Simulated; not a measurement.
# CdS: the cell at several levels of theory, part 2 of 2

The system is CdS as a honeycomb monolayer, a generated structure that needn't be the ground state.

Plane waves. Earlier steps stand in the parts before.

## Step 3: r2SCAN: cell and atoms

Start: the result of step 2.

Contents of input.yaml:

```yaml
crystal:
  lattice:
    - [4.2492731157, 0.0, 0.0]
    - [-2.1246365579, 3.6799784659, 0.0]
    - [0.0, 0.0, 24.6]
  atoms:
    - { symbol: Cd, position: [0.3333333333, 0.6666666667, 0.333271664] }
    - { symbol: S, position: [0.6666666667, 0.3333333333, 0.3333950027] }
  periodic: [true, true, false]
kpoints:
  mp_grid: { grid: [6, 6, 1] }
hamiltonian:
  xc: r2scan
scf:
  occupations: { method: fermi_dirac, width: 0.02 }
relax:
  f_tol: 0.005
  cell: {}
```

What it wrote, cut to the lines that bear on the results:

```text
[...]
Pseudopotentials: kind: paw
Pseudopotential: Cd, paw, valence charge 20, recommended cutoff 500 eV (meta_gga), Cd.paw
Pseudopotential: S, paw, valence charge 6, recommended cutoff 500 eV (meta_gga), S.paw
Functional definition: r2SCAN
[...]
Crystal: 2 atoms, lattice volume = 384.676 Å³
Basis set: ecut = 500 eV, 9827 PW (Γ), exchange–correlation on 128×128×720 points (64 copies of the dense FFT grid, shifted against one another)
Bands: 17, of which v1, the nominal top of the filled ones, is band 13 counted from 1 (12 counted from 0)
Symmetry: 6 space group operations
Space group: P3m1 (ITA 156), of the structure as read, at distance tolerance 7.3e-5 Å
k-points: 7 of 36 (time reversal used)
[...]
SCF iter   1: F=—  HF=-9174.934669 eV  |F-HF|=—  |Δ(HF+E_count)|=         —  Δρ=2.20e-3  dr2=1.13e-2  dr2_τ=1.60e-2  ethr=1.77e-3  ⟨swp⟩=10.7  Hψ=877  notcnv=0
[...]
  P = ½ c Tr σ = 0.0045 N/m
--- Band table (eV; the first three rows and the last of 7) ---
  k-point 0: bands = ["-109.9992", "-70.2277", "-70.1243", "-70.1243", "-18.1676", "-13.9307", "-13.9307", "-13.3612", "-13.3612", "-13.1380", "-7.2466", "-5.9061", "-5.9061", "-3.7576", "-0.2915 (-0.2971°)", "-0.1042", "0.5945"]
[...]
  ° read free of the cell's end (the report's vacuum.weakly_bound_levels)
--- Relaxed structure (3 steps of the walk, 3 accepted, 1 SCFs on fresh bases) ---
  F+E_penalty+E_count = -9174.94817221 eV   max|allowed force component| = 7.525e-4 eV/Å   (the final SCF, on the basis selected at the relaxed cell)
  cell:  # Å, volume = 379.9167 Å³
    - [4.22290497639151, 2.8688282594722113e-11, 6.970694911460517e-82]
    - [-2.1114524882205994, 3.6571429873084282, 1.6203993672182675e-81]
    - [4.035492427694603e-81, 1.316197353439782e-80, 24.6]
  atoms:
    - { symbol: Cd, position: [0.3333333333333333, 0.6666666666666666, 0.3333015803685787] }
    - { symbol: S, position: [0.6666666666666666, 0.3333333333333332, 0.33336508633142137] }
```

It took 26 s on 1 × NVIDIA H100 80GB HBM3 with 2 threads of AMD EPYC 7R13 (Zen 3), shared host; peak host memory 1.4 GiB.

The steps:

```tsv
step	energy change (meV/atom)	largest force (eV/Å)	area (Å²/atom)
1	0.0	0.0018	7.819
2	-1.3	0.0011	7.757
3	-1.5	0.0006	7.722
4	-1.5	0.0008	7.722
```

The table lists every geometry solved, with passes on a fresh basis, whose energies don't compare exactly with the rows above.

|  | before | after | change |
| --- | --- | --- | --- |
| a (Å) | 4.249 | 4.223 | -0.62 % |
| area (Å²/atom) | 7.819 | 7.722 | -1.24 % |
| shortest distance (Å) | 2.453 | 2.438 | -0.62 % |
| thickness (Å) | 0.003 | 0.002 | -0.001 Å |

## Step 4: Relaxation with PBEsol

It starts from the cell of step 2.

input.yaml: that of step 3 with these lines changed.

```diff
@@ -12,3 +12,3 @@
 hamiltonian:
-  xc: r2scan
+  xc: pbesol
 scf:
```

What it wrote, cut to the lines that bear on the results:

```text
[...]
[... 3 set-up lines as earlier in the session ...]
Functional definition: PBEsol
[...]
Crystal: 2 atoms, lattice volume = 384.676 Å³
Basis set: ecut = 420 eV, 7481 PW (Γ), exchange–correlation on 60×60×360 points (8 copies of the dense FFT grid, shifted against one another)
Bands: 17, of which v1, the nominal top of the filled ones, is band 13 counted from 1 (12 counted from 0)
[... 2 set-up lines as earlier in the session ...]
k-points: 7 of 36 (time reversal used)
[...]
SCF iter   1: F=—  HF=-9069.583979 eV  |F-HF|=—  |Δ(HF+E_count)|=         —  Δρ=1.76e-3  dr2=1.63e-2  ethr=1.77e-3  ⟨swp⟩=11.4  Hψ=895  notcnv=0
[...]
  P = ½ c Tr σ = 0.0381 N/m
--- Band table (eV; the first three rows and the last of 7) ---
  k-point 0: bands = ["-106.9868", "-68.1448", "-68.0588", "-68.0588", "-17.6482", "-13.5995", "-13.5995", "-12.9662", "-12.9662", "-12.7147", "-7.1405", "-5.7508", "-5.7508", "-4.0871", "-0.5483 (-0.5501°)", "-0.3482", "0.5039"]
[...]
  ° read free of the cell's end (the report's vacuum.weakly_bound_levels)
--- Relaxed structure (3 steps of the walk, 3 accepted, 1 SCFs on fresh bases) ---
  F+E_penalty+E_count = -9069.59832019 eV   max|allowed force component| = 5.853e-4 eV/Å   (the final SCF, on the basis selected at the relaxed cell)
  cell:  # Å, volume = 373.2541 Å³
    - [4.185712955998671, 2.8435617167968045e-11, 1.3099606163442488e-81]
    - [-2.0928564780239616, 3.6249337528302874, 3.726059007353163e-81]
    - [7.583657318185813e-81, 2.928646679920355e-80, 24.6]
  atoms:
    - { symbol: Cd, position: [0.33333333333333326, 0.6666666666666666, 0.3332953719833057] }
    - { symbol: S, position: [0.6666666666666665, 0.33333333333333326, 0.33337129471669424] }
```

Wall time 25 s (1 × NVIDIA H100 80GB HBM3 with 2 threads of AMD EPYC 7R13 (Zen 3), shared host); peak host memory 1.3 GiB.

Step by step:

```tsv
step	energy change (meV/atom)	largest force (eV/Å)	area (Å²/atom)
1	0.0	0.0017	7.819
2	-6.8	0.0010	7.679
3	-8.0	0.0006	7.586
4	-7.9	0.0006	7.586
```

The table lists every geometry solved, with passes on a fresh basis, whose energies don't compare exactly with the rows above.

|  | before | after | change |
| --- | --- | --- | --- |
| a (Å) | 4.249 | 4.186 | -1.50 % |
| area (Å²/atom) | 7.819 | 7.586 | -2.97 % |
| shortest distance (Å) | 2.453 | 2.417 | -1.50 % |
| thickness (Å) | 0.003 | 0.002 | -0.001 Å |

## Step 5: LDA: cell and atoms

Start: the result of step 2.

input.yaml: that of step 4 with these lines changed.

```diff
@@ -12,3 +12,3 @@
 hamiltonian:
-  xc: pbesol
+  xc: lda
 scf:
```

What it wrote, cut to the lines that bear on the results:

```text
[...]
[... 3 set-up lines as earlier in the session ...]
Functional definition: SPW92
[...]
Crystal: 2 atoms, lattice volume = 384.676 Å³
Basis set: ecut = 420 eV, 7481 PW (Γ)
Bands: 17, of which v1, the nominal top of the filled ones, is band 13 counted from 1 (12 counted from 0)
[... 2 set-up lines as earlier in the session ...]
k-points: 7 of 36 (time reversal used)
[...]
SCF iter   1: F=—  HF=-8987.840997 eV  |F-HF|=—  |Δ(HF+E_count)|=         —  Δρ=2.86e-3  dr2=3.50e-2  ethr=1.77e-3  ⟨swp⟩=11.7  Hψ=906  notcnv=0
[...]
  P = ½ c Tr σ = -0.0060 N/m
--- Band table (eV; the first three rows and the last of 7) ---
  k-point 0: bands = ["-107.1302", "-68.3269", "-68.2556", "-68.2556", "-17.9808", "-13.9229", "-13.9229", "-13.2154", "-13.2154", "-12.9417", "-7.4547", "-5.9126", "-5.9126", "-4.3247", "-0.7153 (-0.7160°)", "-0.4613", "0.4499"]
[...]
  ° read free of the cell's end (the report's vacuum.weakly_bound_levels)
--- Relaxed structure (4 steps of the walk, 4 accepted, 1 SCFs on fresh bases) ---
  F+E_penalty+E_count = -8987.88327756 eV   max|allowed force component| = 5.306e-4 eV/Å   (the final SCF, on the basis selected at the relaxed cell)
  cell:  # Å, volume = 365.3836 Å³
    - [4.141347051127592, 2.8134215202558164e-11, 2.0764311767374047e-81]
    - [-2.0706735255881608, 3.5865117521501997, 2.898520097614618e-81]
    - [1.2020928181259562e-80, 2.6316376243503673e-80, 24.6]
  atoms:
    - { symbol: Cd, position: [0.3333333333333333, 0.6666666666666667, 0.3332968792737173] }
    - { symbol: S, position: [0.6666666666666667, 0.3333333333333333, 0.33336978742628265] }
```

Run time: 25 s. Hardware: 1 × NVIDIA H100 80GB HBM3 with 2 threads of AMD EPYC 7R13 (Zen 3), shared host; peak host memory 1.3 GiB.

The path of the relaxation:

```tsv
step	energy change (meV/atom)	largest force (eV/Å)	area (Å²/atom)
1	0.0	0.0021	7.819
2	-21.9	0.0011	7.569
3	-25.5	0.0005	7.404
4	-25.6	0.0005	7.426
5	-25.5	0.0005	7.426
```

The table lists every geometry solved, with passes on a fresh basis, whose energies don't compare exactly with the rows above.

|  | before | after | change |
| --- | --- | --- | --- |
| a (Å) | 4.249 | 4.141 | -2.54 % |
| area (Å²/atom) | 7.819 | 7.426 | -5.02 % |
| shortest distance (Å) | 2.453 | 2.391 | -2.54 % |
| thickness (Å) | 0.003 | 0.002 | -0.001 Å |

## Step 6: Relaxation with HSE06

The cell of step 3 is the starting point.

Contents of input.yaml:

```yaml
crystal:
  lattice:
    - [4.2229049764, 0.0, 0.0]
    - [-2.1114524882, 3.6571429873, 0.0]
    - [0.0, 0.0, 24.6]
  atoms:
    - { symbol: Cd, position: [0.3333333333, 0.6666666667, 0.3333015804] }
    - { symbol: S, position: [0.6666666667, 0.3333333333, 0.3333650863] }
  periodic: [true, true, false]
kpoints:
  mp_grid: { grid: [6, 6, 1] }
hamiltonian:
  xc: hse06
scf:
  occupations: { method: fermi_dirac, width: 0.02 }
relax:
  f_tol: 0.005
  cell: {}
output:
  write_density: true
  write_potential: true
  elf: true
  volumetric_format: npy
```

What it wrote, cut to the lines that bear on the results:

```text
[...]
[... 3 set-up lines as earlier in the session ...]
Functional definition: HSE06
[...]
Crystal: 2 atoms, lattice volume = 379.917 Å³
Basis set: ecut = 420 eV, 7361 PW (Γ), exchange–correlation on 60×60×360 points (8 copies of the dense FFT grid, shifted against one another)
Bands: 17, of which v1, the nominal top of the filled ones, is band 13 counted from 1 (12 counted from 0)
[... 1 set-up line as earlier in the session ...]
Space group: P3m1 (ITA 156), of the structure as read, at distance tolerance 7.2e-5 Å
k-points: 7 of 36 (time reversal used)
[...]
SCF iter   1: F=—  HF=-9157.322385 eV  |F-HF|=—  |Δ(HF+E_count)|=         —  Δρ=6.84e-4  dr2=2.74e-3  ethr=1.77e-3  ⟨swp⟩=17.6  Hψ=700  notcnv=1
[...]
Frozen-core exchange: fock
[...]
SCF 2 stopped early in 6 iterations: F = -9161.663517 eV  dr2 = 2.73e-6
[...]
hybrid outer 1: dexx = +8.054e-3 eV, tail = 2.66e-5 eV
[...]
WARN: The output density's exchange-correlation potential varies sharply where the density is thin. Do not read a vacuum level from v_tot or v_xc, or from such a field of the output density. On a cell that repeats whose density bears no net charge and no dipole along the vacuum's axis use [...]
       -0.000000       0.000000       0.000000
  P = ½ c Tr σ = 0.0196 N/m
--- Band table (eV; the first three rows and the last of 7) ---
  k-point 0: bands = ["-112.5989", "-72.3935", "-72.2928", "-72.2928", "-19.1804", "-15.1551", "-15.1551", "-14.6347", "-14.6347", "-14.3558", "-7.7084", "-6.2629", "-6.2629", "-3.5385", "-0.4208"]
[...]
  the weakly bound empty levels are not read free of the cell's end (exact_exchange)
  guard bands above this table: 2 of the run's 17 bands. The solve was not asked for them (output.publish_guard_bands: true or output.eigenvalues: true publishes all)
--- Relaxed structure (2 steps of the walk, 2 accepted, 1 SCFs on fresh bases) ---
  F+E_penalty+E_count = -9161.66360499 eV   max|allowed force component| = 6.722e-4 eV/Å   (the final SCF, on the basis selected at the relaxed cell)
  cell:  # Å, volume = 380.2440 Å³
    - [4.224723568793952, 6.730143891614042e-20, 1.489511214909673e-82]
    - [-2.112361784396976, 3.6587179345424174, -2.1217291975377504e-82]
    - [8.676959602857543e-82, -9.262298584860192e-82, 24.6]
  atoms:
    - { symbol: Cd, position: [0.33333333333333326, 0.6666666666666665, 0.333309945285423] }
    - { symbol: S, position: [0.6666666666666665, 0.3333333333333332, 0.33335672141457695] }
```

Wall time 84 s (1 × NVIDIA H100 80GB HBM3 with 2 threads of AMD EPYC 7R13 (Zen 3), shared host); peak host memory 3.1 GiB.

The path of the relaxation:

```tsv
step	energy change (meV/atom)	largest force (eV/Å)	area (Å²/atom)
1	0.0	0.0009	7.722
2	0.0	0.0007	7.729
3	0.0	0.0007	7.729
```

The table lists every geometry solved, with passes on a fresh basis, whose energies don't compare exactly with the rows above.

```
                       before  after    change
                a (Å)   4.223  4.225   +0.04 %
       area (Å²/atom)   7.722  7.729   +0.09 %
shortest distance (Å)   2.438  2.439   +0.04 %
        thickness (Å)   0.002  0.001  -0.000 Å
```

## Step 7: All levels compared

What follows sums up all 2 parts.

```
 level  a (Å)  area (Å²/atom)  SCF geometries
   PBE  4.249           7.819               6
r2SCAN  4.223           7.722               4
PBEsol  4.186           7.586               4
   LDA  4.141           7.426               5
 HSE06  4.225           7.729               3
```

What this shows: From the start to the first minimum the area moved by +17.1 %. LDA gives the smallest cell and PBE the largest; they differ by 5.3 % in area, a mean of 2.6 % in length. The meshes differ: PBE 12×12×1, r2SCAN 6×6×1, PBEsol 6×6×1, LDA 6×6×1, HSE06 6×6×1.
